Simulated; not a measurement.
# TePt (Pm-3m) in the unnamed code: notebook, part 2 of 2

The unnamed code. Earlier steps stand in the parts before.

### 3 Relaxation of cell and atoms, HSE06

Input file input:

```
crystal:
  lattice:
    - [3.55919028, 0.0, 0.0]
    - [0.0, 3.55919028, 0.0]
    - [0.0, 0.0, 3.55919028]
  atoms:
    - { symbol: Pt, position: [0.0, 0.0, 0.0] }
    - { symbol: Te, position: [0.5, 0.5, 0.5] }
hamiltonian:
  xc: hse06
  pseudopotentials: { kind: paw }
kpoints:
  mp_grid: { grid: [4, 4, 4] }
scf:
  occupations: { method: fermi_dirac, width: 0.05 }
output:
  forces: true
  stress: true
  eigenvalues: true
relax:
  f_tol: 0.01
  max_steps: 40
  cell: { stress_tol: 0.05 }
```

Potentials or basis: unnamed-code PAW.

Output:

```text
GPUs: using 1 of 1 available (devices: 1).
Engine: dft, x86_64-unknown-linux-gnu
Pseudopotentials: kind: paw
Pseudopotential: Pt, paw, valence charge 18, recommended cutoff 420 eV (normal), Pt.paw
Pseudopotential: Te, paw, valence charge 16, recommended cutoff 420 eV (normal), Te.paw
Functional definition: HSE06
  parameter a = 0.25
  parameter omega = 0.11/bohr
  exchange = pbe_x - a*pbe_x_sr(omega) + a*exact_x_sr(omega)
  correlation = pbe_c
device memory: the entry about to start is reckoned to put 0.5 GiB on a device that reports 52.9 GiB free (of which the cap on the GPU budget leaves the run 18.0 GiB)
GPU FFT provider: cuFFT
GPU libraries: cuBLAS 13.8.2, cuFFT 12.4.0, cuSOLVER 12.3.4
Crystal: 2 atoms, lattice volume = 45.087 Å³
Basis set: ecut = 420 eV, 895 PW (Γ), exchange–correlation on 48×48×48 points (8 copies of the dense FFT grid, shifted against one another)
Bands: 21, of which v1, the nominal top of the filled ones, is band 17 counted from 1 (16 counted from 0)
Symmetry: 48 space group operations
Space group: Pm-3m (ITA 221), of the structure as read, at distance tolerance 3.6e-5 Å
k-points: 10 of 64
Non-local potential: Pt, projectors of the file, l = 0: 3, l = 1: 2, l = 2: 2, l = 3: 1
Non-local potential: Te, projectors of the file, l = 0: 2, l = 1: 2, l = 2: 2, l = 3: 2
PAW form: soft (Blöchl's): semilocal exchange-correlation on the pseudo side does not see the compensation charge
PAW frozen core: Pt, regenerated for the run's functional, and the local potential with it (the file was generated under x = pbe(κ = 0.804, μ = 0.2195149727645171), c = pbe(β = 0.06672455060314922))
PAW frozen core: Te, regenerated for the run's functional, and the local potential with it (the file was generated under x = pbe(κ = 0.804, μ = 0.2195149727645171), c = pbe(β = 0.06672455060314922))
PAW one-centre angular grid: Pt, 590 points (default); XC on 64 Gauss nodes
PAW one-centre angular grid: Te, 590 points (default); XC on 64 Gauss nodes
Initial density: superposition of atomic densities (neutral atoms: chi_scale 0, normalization atom), corrected by the library's trained network
Initial wavefunctions: pseudopotential atomic-orbital guess
GPU buffer pool allocated for 13824 grid points (all kernels)
GPU transforms: local potential and band sums: pruned to the plane-wave sphere, on 24×24×24
Functional: x = pbe(κ = 0.804, μ = 0.2195149727645171), c = pbe(β = 0.06672455060314922), warm-up for x = pbe(κ = 0.804, μ = 0.2195149727645171) + 0.25 (exact − pbe) at short range (hse, ω = 0.20786987370883472 Å⁻¹), c = pbe(β = 0.06672455060314922); HSE06 as pw.x's `hse` composes it (authors' and Libxc's form: `xc: wpbeh`)
SCF iter   1: F=—  HF=-19502.538930 eV  |F-HF|=—  |Δ(HF+E_count)|=         —  Δρ=3.00e-3  dr2=1.38e-3  ethr=1.77e-3  ⟨swp⟩=8.0  Hψ=843  notcnv=0
preconditioner: auto → none  [insulator: Δε(μ)=0.146 eV  Ē_g=8.093 eV  σ=0.050 eV  W_gap=0.61  n_scr=18 (ndim 8)  ℏωp=22.1 eV  f_vac=0.000  D(μ)=2.15/eV (n_scr^D=18)]
SCF iter   2: F=—  HF=-19502.539409 eV  |F-HF|=—  |Δ(HF+E_count)|=   4.78e-4  Δρ=1.41e-3  dr2=3.08e-4  ethr=4.06e-6  ⟨swp⟩=3.8  Hψ=562  notcnv=0  defer=1
iter 3 solved again at ethr=2.04e-8 eV; its pass at ethr=9.06e-7 eV (dr2=6.95e-6 eV) is discarded
SCF iter   3: F=—  HF=-19502.539524 eV  |F-HF|=—  |Δ(HF+E_count)|=   1.15e-4  Δρ=1.73e-4  dr2=6.98e-6  ethr=2.04e-8  ⟨swp⟩=3.2  Hψ=835  notcnv=0
SCF iter   4: F=—  HF=-19502.539527 eV  |F-HF|=—  |Δ(HF+E_count)|=   3.35e-6  Δρ=2.77e-5  dr2=1.67e-7  ethr=2.04e-8  ⟨swp⟩=3.0  Hψ=480  notcnv=0
SCF iter   5: F=—  HF=-19502.539527 eV  |F-HF|=—  |Δ(HF+E_count)|=   1.80e-7  Δρ=2.95e-6  dr2=3.48e-9  ethr=4.92e-10  ⟨swp⟩=3.1  Hψ=501  notcnv=0
SCF iter   6: F=—  HF=-19502.539527 eV  |F-HF|=—  |Δ(HF+E_count)|=  3.31e-10  Δρ=1.00e-6  dr2=3.07e-10  ethr=1.02e-11  ⟨swp⟩=3.5  Hψ=438  notcnv=0
SCF iter   7: F=-19502.539527 eV  HF=-19502.539527 eV  |F-HF|=2.55e-11  |Δ(HF+E_count)|=  2.55e-11  Δρ=2.40e-7  dr2=2.00e-11  ethr=1.00e-12  ⟨swp⟩=3.1  Hψ=505  notcnv=0
SCF 1 converged in 7 iterations: F = -19502.539527 eV  dr2 = 2.00e-11
device memory: the entry about to start is reckoned to put 1.1 GiB on a device that reports 52.9 GiB free (of which the cap on the GPU budget leaves the run 18.0 GiB)
[... 244 lines left out ...]
Frozen-core exchange: fock
SCF iter   1: F=—  HF=-19509.311948 eV  |F-HF|=—  |Δ(HF+E_count)|=         —  Δρ=1.71e-7  dr2=6.39e-12  ethr=8.76e-12  ⟨swp⟩=9.2  Hψ=620  notcnv=0
SCF iter   2: F=-19509.311948 eV  HF=-19509.311948 eV  |F-HF|=3.64e-12  |Δ(HF+E_count)|=  7.28e-12  Δρ=8.79e-8  dr2=2.43e-12  ethr=1.00e-12  ⟨swp⟩=2.2  Hψ=383  notcnv=0
SCF 18 converged in 2 iterations: F = -19509.311948 eV  dr2 = 2.43e-12
  Residual-converged pass: ⟨swp⟩=4.0  Hψ=615  notcnv=0  max |occ|·‖R‖ = 8.9e-9 eV (tolerance 1.0e-8 eV)  dr2=2.67e-12  dr2_onsite=1.59e-13  max |Δocc| = 6.8e-14
hybrid outer 3: dexx = +6.836e-13 eV, tail = 5.15e-12 eV, Δε = 1.44e-5 eV (about 7.02e-6 eV left of the loop's levels), ΔF = 2.15e-25 eV/Å (tail inf)
relax step   5: F+E_penalty+E_count = -19509.31194812 eV  Δ(F+E_penalty+E_count) = +1.830e-3 eV  max|allowed force component| = 5.385e-26 eV/Å  Δτ_max = 0.0000 Å  P = -0.014 GPa  Ω = 39.683 Å³  stress off target by 1.42e-2 GPa  SCF on the basis re-selected at this cell (its energy is not comparable with the rows above)  (10 SCF iters)
basis re-selected at this cell: Δ(F+E_penalty+E_count) = +1.830e-3 eV, ΔP = +0.002 GPa vs the last step (what re-selecting the basis moved, of the pressure what is left beyond the Pulay correction that the steps carried, after the strain that the cell walked since its last selection, with what the two solves' SCF thresholds leave and, on support functions, any second-order correction that the steps lacked; it is no measure of the basis error at this ecutwfc). This SCF's stress stands 1.42e-2 GPa from its target on what of the cell is left free (relax.cell.stress_tol is 5.00e-2 GPa) and its largest allowed force component is 5.39e-26 eV/Å (relax.f_tol is 1.00e-2 eV/Å): within both
hybrid SCF converged: 3 outer / 10 inner (+0 warm-up), last move |dexx| = 6.84e-13 eV, tail = 5.15e-12 eV
Stability not checked: this state was not tested for a lower state beside it, because the functional holds exact exchange (a hybrid, or Hartree-Fock), whose exchange loop this test does not read (fock_operator; see scf.lower_state_search)
Free energy (F): -19509.311948 eV
Frozen-core exchange: fock
Harris-Foulkes:  -19509.311948 eV  (|F-HF|=3.64e-12)
Internal energy: -19509.307076 eV  (E = F + TS)
E sigma→0 (E₀):  -19509.309512 eV
Entropy (-TS):   -0.004872 eV (-2.436 meV/atom)
Fermi energy:    17.612802 eV
--- Per-component energies (eV) ---
  E_band       = -431.840081
  E_kinetic    = 821.918886
  E_local      = -2532.984508  (includes V_loc(G=0)·N_el)
  E_nonlocal   = -108.321050
  E_hartree    = 1270.850263
  E_xc         = -309.175201
  E_vxc        = -323.981303  (∫ρ·V_xc dr)
  E_exx        = -109.250270  (= α·E_x^exact, valence–valence)
  E_paw        = -14091.471061  (= ΣΔE_a)
  E_vpaw       = -611.672078  (= ΣTr[D̂ρ^β])
  E_aug_tail   = 0.000038  (compensation charges beyond the density's cutoff)
  E_ewald      = -4448.665669
  E_core_change = -2.208502  (= ΣΔE_core)
  E_smearing   = -0.004872  (= −TS)
  E_closure    = -0.000000  (closes the sum)
  Σ components = -19509.311948   (vs F -19509.311948, Δ=3.64e-12)
--- Forces (eV/Å), atoms counted from 1 ---
  atom   1  Pt    -0.00000000    -0.00000000     0.00000000
  atom   2  Te     0.00000000    -0.00000000    -0.00000000
  max |Σ_I F_I| component: 1.25e-25 eV/Å
--- Stress (GPa, compression-positive) ---
       -0.014190       0.000000      -0.000000
        0.000000      -0.014190       0.000000
       -0.000000       0.000000      -0.014190
  P = ⅓ Tr σ = -0.0142 GPa (-0.142 kbar)
--- Band table (eV; the first three rows and the last of 10) ---
  k-point 0: bands = ["-84.7026", "-37.7151", "-37.7151", "-37.7151", "-23.2580", "-23.2580", "-23.2239", "-23.2239", "-23.2239", "1.4110", "12.4100", "12.4100", "14.6616", "14.6616", "14.6616", "16.2452", "16.2452", "16.2452", "19.0287", "25.3033", "25.3033"]
  k-point 1: bands = ["-84.7023", "-37.7293", "-37.7144", "-37.7144", "-23.2573", "-23.2422", "-23.2278", "-23.2278", "-23.2233", "2.1935", "10.7393", "12.5940", "13.3725", "13.3725", "14.6474", "14.6893", "18.4320", "18.4320", "21.4738", "24.3255", "27.7406"]
  k-point 2: bands = ["-84.7021", "-37.7436", "-37.7138", "-37.7138", "-23.2566", "-23.2315", "-23.2315", "-23.2266", "-23.2228", "3.4362", "8.0964", "12.7194", "12.7194", "12.7930", "14.7186", "15.4734", "20.7048", "20.7048", "23.0646", "23.4636", "24.3104"]
  k-point 9: bands = ["-84.7015", "-37.7399", "-37.7399", "-37.7399", "-23.2397", "-23.2397", "-23.2397", "-23.2094", "-23.2094", "6.4135", "9.9234", "9.9234", "9.9234", "15.4745", "15.4745", "18.9527", "18.9527", "18.9527", "19.1886", "19.1886", "19.1886"]
--- Relaxed structure (4 steps of the walk, 4 accepted, 1 SCFs on fresh bases) ---
  F+E_penalty+E_count = -19509.31194812 eV   max|allowed force component| = 5.385e-26 eV/Å   (the final SCF, on the basis selected at the relaxed cell)
  cell:  # Å, volume = 39.6833 Å³
    - [3.410903554293014, -3.2901303216615278e-34, 1.2679038800549304e-33]
    - [-7.222237291452134e-35, 3.410903554293014, -2.5679065925163143e-34]
    - [1.011113220803299e-33, -2.5679065925163143e-34, 3.410903554293014]
  atoms:
    - { symbol: Pt, position: [-7.214861781703377e-35, 7.89125507384284e-36, 2.254644306847411e-36] }
    - { symbol: Te, position: [0.49999999999999994, 0.49999999999999994, 0.49999999999999994] }
```

Run time: 27 s. Hardware: 1 × NVIDIA H100 80GB HBM3 with 2 threads of AMD EPYC 7R13 (Zen 3), shared host; peak memory 1.8 GiB.

What came out:

```
Free energy                            : -19509.3119 eV
Relaxed volume                         : 19.84 Å³/atom
Relaxed cell                           : a = 3.411 Å, b = 3.411 Å, c = 3.411 Å, α = 90.00°, β = 90.00°, γ = 90.00°
Space group after relaxing (to 0.05 Å) : Pm-3m (No. 221)
Energy gained by relaxing              : 129.0 meV/atom
Ionic steps                            : 5
Pressure after relaxing                : 0.0 GPa
Band gap on the k mesh                 : none (metal or under the smearing width)
```

Step by step:
| step | energy change (eV) | largest force (eV/Å) | volume (Å³) |
| --- | --- | --- | --- |
| 1 | 0.0000 | 0.0000 | 45.09 |
| 2 | -0.2509 | 0.0000 | 38.81 |
| 3 | -0.2589 | 0.0000 | 39.95 |
| 4 | -0.2598 | 0.0000 | 39.68 |
| 5 | -0.2580 | 0.0000 | 39.68 |

Final structure:
```
Pt Te
1.0
     3.41090    0.00000    0.00000
     0.00000    3.41090    0.00000
     0.00000    0.00000    3.41090
Pt Te
1 1
Direct
  0.00000 0.00000 0.00000
  0.50000 0.50000 0.50000
```

Caveat: the k mesh is coarse (spacing up to 0.44 Å⁻¹), so the values aren't converged, least of all with exact exchange; the plane-wave basis is chosen anew once the cell has moved, so the energies of steps on either side of that aren't comparable; the PAW data sets come from PBE, with cores solved anew for the run's functional, which leaves a small shift of forces and pressure.
